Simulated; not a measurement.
# HoP: the cost of one run

Method: DFT PBE, scalar-relativistic, plane waves, PAW; 4f electrons in the core of a trivalent norm-conserving potential, unless a step names another level.

4 further runs of the same task are left out: 1 that didn't finish, 3 set aside as unsound or not needed. Runs told in other sessions of the task aren't counted.

### Step 1. The starting structure

Symmetry: Fm-3m, No. 225, cubic system. The conventional cell has a = 5.629 Å, b = 5.629 Å, c = 5.629 Å, α = 90.00°, β = 90.00°, γ = 90.00°. Ho (site symmetry m-3m) is surrounded by 6 P at 2.81 Å. P (site symmetry m-3m) is surrounded by 6 Ho at 2.81 Å.

As a file:

```
CELL_PARAMETERS angstrom
0.00000 2.81468 2.81468
2.81468 0.00000 2.81468
2.81468 2.81468 0.00000
ATOMIC_POSITIONS crystal
Ho 0.50000 0.50000 0.50000
P 0.00000 0.00000 0.00000
```

It came out lowest among 19 distinct ends of the trial cells. At a tolerance of 0.05 Å it has space group Fm-3m (No. 225).

### Step 2. Relaxing to 0.001 eV/Å, on the response runs' mesh and smearing

input.yaml reads:

```yaml
crystal:
  lattice:
    - [0.0, 2.8146846702, 2.8146846702]
    - [2.8146846702, 0.0, 2.8146846702]
    - [2.8146846702, 2.8146846702, 0.0]
  atoms:
    - { symbol: Ho, position: [0.5, 0.5, 0.5] }
    - { symbol: P, position: [0.0, 0.0, 0.0] }
basis:
  ecutwfc: 690
kpoints:
  mp_grid: { grid: [16, 16, 16] }
hamiltonian:
  xc: pbe
  pseudopotentials:
    kind: paw
    paw: { Ho: "pseudopotentials/pbe/nc/lanthanide_3plus/Ho.nc.paw" }
scf:
  occupations: { method: gaussian, width: 0.1 }
output:
  forces: true
  stress: true
  eigenvalues: true
relax:
  adjacent_minimum: "off"
  f_tol: 0.001
  max_steps: 60
  cell: { stress_tol: 0.01 }
```

Run with:

```sh
> dft run input.yaml --threads 3 --pin off --max-ram 8448MiB --backend cpu --events-out ev --progress --plain --runs-dir out
```

Q: Estimate wall time and peak memory on 3 threads of AMD EPYC 9R45 (Zen 5), shared host.

About 3.2 s, with a peak of 0.49 GiB.
